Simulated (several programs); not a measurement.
BaClBr (Janus 1T monolayer) from semi-empirical methods to plane-wave DFT

BaClBr (Janus 1T monolayer), relaxed with r2SCAN in the unnamed code, was computed with several methods. In-plane lattice: a = 4.862 Å, b = 4.862 Å, γ = 120.0°; thickness between the outer nuclei 2.90 Å. Ba has 3 Cl at 3.10 Å and 3 Br at 3.23 Å; Cl has 3 Ba at 3.10 Å; Br has 3 Ba at 3.23 Å. The structure was generated, not taken from experiment, and needn't be the ground state; spin polarisation is off.

```yaml
crystal:
  lattice:
    - [4.86225, 0.00000, 0.00000]
    - [-2.43112, 4.21083, 0.00000]
    - [0.00000, 0.00000, 31.36846]
  atoms:
    - { symbol: Ba, position: [0.00000, 0.00000, 0.28980] }
    - { symbol: Cl, position: [0.33333, 0.66667, 0.33176] }
    - { symbol: Br, position: [0.66667, 0.33333, 0.23918] }
```
Two periodic directions, a and b.

Gaps and times are for a single point on this cell. Times are rough, from shared hosts (AMD EPYC; Arm Neoverse V2), and each method has its own mesh and cell size. PM6 (MOPAC), PM7 (MOPAC), GFN1-xTB (tblite), GFN2-xTB (tblite) treat a cluster of cells at its zone centre, which samples few k points: where these miss a band edge, the gap comes out too large for that reason alone. Gaps from k meshes are read at a limited set of points (mesh, symmetry points, PBE's band edges), so each method's own least gap may be somewhat smaller. xTB and the PM methods were fitted mostly to molecules, and can miss a solid's gap by electronvolts. Minimal bases can be far off for gaps. Times of the plane-wave rungs are withheld (a dash), since they come from other jobs, hosts and meshes; the meshes of hybrids and Hartree-Fock don't converge their gaps to the digits shown. d marks a direct gap, i an indirect one (no mark: not told apart).

| method | kind | gap (eV) | atoms computed | processor time |
| --- | --- | --- | --- | --- |
| PM7 (MOPAC) | semi-empirical | 8.00 | cluster | – |
| PM6 (MOPAC) | semi-empirical | 5.23 | cluster | – |
| GFN1-xTB (tblite) | tight binding | 2.61 | cluster | – |
| GFN2-xTB (tblite) | tight binding | 3.94 | cluster | – |
| light PBE (260 eV, its own mesh) | light plane-wave | 5.26 i | 3 | 4.1 s |
| PBE/single zeta (GPAW) | small basis | 5.18 i | 3 | – |
| PBE | semilocal | 5.25 i | 3 | – |
| LDA | semilocal | 5.02 i | 3 | – |
| r2SCAN | semilocal | 6.00 i | 3 | – |
| PBE+SOC | semilocal | 5.15 i | 3 | – |
| HSE06 | hybrid | 6.40 i | 3 | – |
| PBE0 | hybrid | 7.13 i | 3 | – |

Against HSE06 (6.40 eV) the nearest gap at the points sampled is that of r2SCAN (-0.40 eV) and the farthest that of GFN1-xTB (tblite) (-3.79 eV). HSE06 is only a yardstick of convenience: for gaps this wide it usually falls short of measured ones, so a larger value can be the better one.

Runs without a result: GLLB-SC (GPAW) (single point, out of time).

Only the rows marked +SOC include spin-orbit coupling.
